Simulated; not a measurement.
Method: DFT PBE, scalar-relativistic, plane waves, PAW. Settings: cutoff 420 eV, Γ-centred meshes spaced at most about 0.3 Å⁻¹, and about 0.25 Å⁻¹ or finer for metals (2π included), Gaussian smearing. No spin polarisation.

All energies are static (0 K, no zero-point motion).

Task: Order these relaxed structures of LiAl3O by energy, lowest first, with the energy over the lowest of them.
A.

```
CELL_PARAMETERS angstrom
3.15867 -3.58150 0.00000
3.15867 3.58150 0.00000
-2.78057 0.00000 3.15699
ATOMIC_POSITIONS crystal
Li 0.50000 0.50000 0.00000
Al 0.00000 0.00000 0.00000
Al 0.75798 0.24202 0.50000
Al 0.24202 0.75798 0.50000
O 0.50000 0.50000 0.50000
```

B.

```
CELL_PARAMETERS angstrom
2.85035 0.00000 0.00000
-1.42517 2.46847 0.00000
0.00000 0.00000 18.91272
ATOMIC_POSITIONS crystal
Li 0.66667 0.33333 0.12635
Li 0.33333 0.66667 0.87365
Al 0.00000 0.00000 0.00000
Al 0.00000 0.00000 0.74697
Al 0.66667 0.33333 0.62460
Al 0.00000 0.00000 0.25303
Al 0.33333 0.66667 0.37540
Al 0.00000 0.00000 0.50000
O 0.33333 0.66667 0.05408
O 0.66667 0.33333 0.94592
```

Result: B (0 meV/atom), A (330 meV/atom). Forms: B P-3m1; A C2/m. Counting Al or Li atoms around O (for each partner element, those within 1.25 times its shortest distance or 1.15 times the sum of covalent radii, where it is the nearest in units of that sum or under 1.3): B has O 6; A has O 4. Both come from invented guesses.

Cells relaxed within their symmetry can be saddle points. Some types were kept out of the candidates beforehand, so the set may lack a known form.
